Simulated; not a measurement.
input.yaml

```yaml
crystal:
  lattice:
    - [1.6146513855, -5.4611757732, 0.0]
    - [1.6146513855, 5.4611757732, 0.0]
    - [0.0, 0.0, 4.4196294971]
  atoms:
    - { symbol: P, position: [0.0944674488, 0.9055325512, 0.9141610962] }
    - { symbol: P, position: [0.5944674488, 0.4055325512, 0.5858389038] }
    - { symbol: P, position: [0.9055325512, 0.0944674488, 0.0858389038] }
    - { symbol: P, position: [0.4055325512, 0.5944674488, 0.4141610962] }
hamiltonian:
  xc: pbe
  pseudopotentials:
    kind: paw
    paw:
      P: "pseudopotentials/P.paw"
basis:
  ecutwfc: 420
  fft_grid_basis: typed
kpoints:
  mp_grid: { grid: [9, 9, 7], shift: [0, 0, 0] }
magnetization:
  spin_polarized: false
scf:
  occupations: { method: fermi_dirac, width: 0.05 }
output:
  stress: true
```

Output

```
Engine: dft, x86_64-unknown-linux-gnu
Pseudopotentials: kind: paw
Pseudopotential: P, paw, valence charge 5, recommended cutoff 420 eV (normal) 
Functional definition: PBE
  parameter kappa = 0.804
  parameter beta = 0.06672455060314922
  exchange = pbe_x(kappa = kappa, mu = beta*pi^2/3)
  correlation = pbe_c(beta = beta)
Crystal: 4 atoms, lattice volume = 77.944 Å³
Basis set: ecut = 420 eV, 1505 PW (Γ)
Bands: 14, of which v1, the nominal top of the filled ones, is band 10 counted from 1 (9 counted from 0)
Symmetry: 8 space group operations
Space group: Cmce (ITA 64), of the structure as read, at distance tolerance 4.3e-5 Å
k-points: 100 of 567
Non-local potential: P, projectors of the file, l = 0: 2, l = 1: 2, l = 2: 2
PAW form: soft (Blöchl's): semilocal exchange-correlation on the pseudo side does not see the compensation charge
PAW one-centre angular grid: P, 110 points (default); XC on 64 Gauss nodes
Initial density: superposition of atomic densities (neutral atoms: chi_scale 0, normalization atom), corrected by the library's trained network
Initial wavefunctions: pseudopotential atomic-orbital guess
Functional: x = pbe(κ = 0.804, μ = 0.2195149727645171), c = pbe(β = 0.06672455060314922)
SCF iter   1: F=—  HF=-3022.564848 eV  |F-HF|=—  |Δ(HF+E_count)|=         —  Δρ=2.32e-3  dr2=2.94e-3  ethr=1.77e-3  ⟨swp⟩=7.8  Hψ=10628  notcnv=0
SCF iter   2: F=—  HF=-3022.564135 eV  |F-HF|=—  |Δ(HF+E_count)|=   7.14e-4  Δρ=1.28e-3  dr2=8.98e-4  ethr=1.47e-5  ⟨swp⟩=2.9  Hψ=3506  notcnv=0
SCF iter   3: F=—  HF=-3022.564211 eV  |F-HF|=—  |Δ(HF+E_count)|=   7.64e-5  Δρ=2.74e-4  dr2=4.86e-5  ethr=4.49e-6  ⟨swp⟩=2.4  Hψ=2212  notcnv=0
SCF iter   4: F=—  HF=-3022.564225 eV  |F-HF|=—  |Δ(HF+E_count)|=   1.33e-5  Δρ=8.70e-5  dr2=7.02e-6  ethr=2.43e-7  ⟨swp⟩=2.6  Hψ=2388  notcnv=0
SCF iter   5: F=—  HF=-3022.564225 eV  |F-HF|=—  |Δ(HF+E_count)|=   1.98e-7  Δρ=1.32e-5  dr2=1.01e-7  ethr=3.51e-8  ⟨swp⟩=2.4  Hψ=2255  notcnv=0
SCF iter   6: F=-3022.564225 eV  HF=-3022.564225 eV  |F-HF|=3.39e-10  |Δ(HF+E_count)|=   1.37e-7  Δρ=3.32e-6  dr2=1.36e-8  ethr=5.00e-10  ⟨swp⟩=5.6  Hψ=5554  notcnv=0
SCF 1 converged in 6 iterations: F = -3022.564225 eV  dr2 = 1.36e-8
SCF converged after 6 iterations
Free energy (F): -3022.564225 eV
Harris-Foulkes:  -3022.564225 eV  (|F-HF|=3.39e-10)
Internal energy: -3022.563352 eV  (E = F + TS)
E sigma→0 (E₀):  -3022.563789 eV
Entropy (-TS):   -0.000873 eV (-0.218 meV/atom)
Fermi energy:    7.387708 eV
--- Per-component energies (eV) ---
  E_band       = 7.904255
  E_kinetic    = 285.041145
  E_local      = -342.206945  (includes V_loc(G=0)·N_el)
  E_nonlocal   = 136.401638
  E_hartree    = 101.642207
  E_xc         = -246.964186
  E_vxc        = -244.325865  (∫ρ·V_xc dr)
  E_paw        = -2277.557862  (= ΣΔE_a)
  E_vpaw       = -30.288946  (= ΣTr[D̂ρ^β])
  E_aug_tail   = 0.000013  (compensation charges beyond the density's cutoff)
  E_ewald      = -678.919363
  E_smearing   = -0.000873  (= −TS)
  E_closure    = 0.000000  (closes the sum)
  Σ components = -3022.564225   (vs F -3022.564225, Δ=0.00e0)
--- Stress (GPa, compression-positive) ---
        8.094896       0.000000       0.000000
        0.000000       5.766460       0.000000
        0.000000       0.000000       6.519649
  P = ⅓ Tr σ = 6.7937 GPa (67.937 kbar)
```

The PBE equation of state behind this (4 atoms in its input) needed 8.8 s (wall time) on one thread (processor not recorded). The program was a development build.
